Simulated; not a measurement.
# ZrO2 at a changed volume: Field gradients at the nuclei

The cell is a structure deposited in the COD, relaxed with PBE at fixed cell and then changed (volume scaled by 1.02, ions relaxed).

Space group Pca2_1 (No. 29); a = 5.2948, b = 5.1016, c = 5.1106 Å.

```csv
site,Wyckoff,site symmetry,x,y,z
Zr,4a,1,0.9696,0.7339,0.7512
O5,4a,1,0.6348,0.9332,0.8942
O9,4a,1,0.7716,0.4642,0.9987
```

One atom of each set is listed.

The numbers come from a DFT calculation (PBE, plane waves and PAW, scalar-relativistic, 420 eV cutoff, Γ-centred 6×6×6 k-points, Fermi–Dirac smearing 0.02 eV).

V_zz is the principal component of the electric field gradient with the largest magnitude, η = (V_xx − V_yy)/V_zz and C_Q = eQV_zz/h.

Zr-91: I = 5/2, Q = -176.0 mb; 17O: I = 5/2, Q = -25.58 mb. Quadrupole moments are those of Pyykkö's year-2017 table.

(1) Which values are expected at the nuclei?

Answers

(1) 

```tsv
site	atoms	first shell	V_zz (10²¹ V/m²)	η	C_Q (MHz)
Zr	4	7 O at 2.05–2.28 Å	-4.22	0.80	18.0
O5	4	3 Zr at 2.05–2.17 Å; also 1 Zr at 3.26 Å	-2.52	0.55	1.56
O9	4	4 Zr at 2.14–2.28 Å	1.97	0.19	-1.22
```

Without spin–orbit coupling (the program notes it for Zr) the gradients can shift by some per cent, and by up to a factor of two, as the program warns.

Run time: the run behind this (12 atoms in its input) took 17 s (wall time) on 4 threads of AMD EPYC 9R45 (Zen 5), with a peak memory of 0.89 GiB. The command was `dft run input.yaml --threads 4 --pin off --max-ram 8192MiB --backend cpu --events-out ev --progress --plain --runs-dir out`. The host was shared, so the time is rough. The program was a development build.
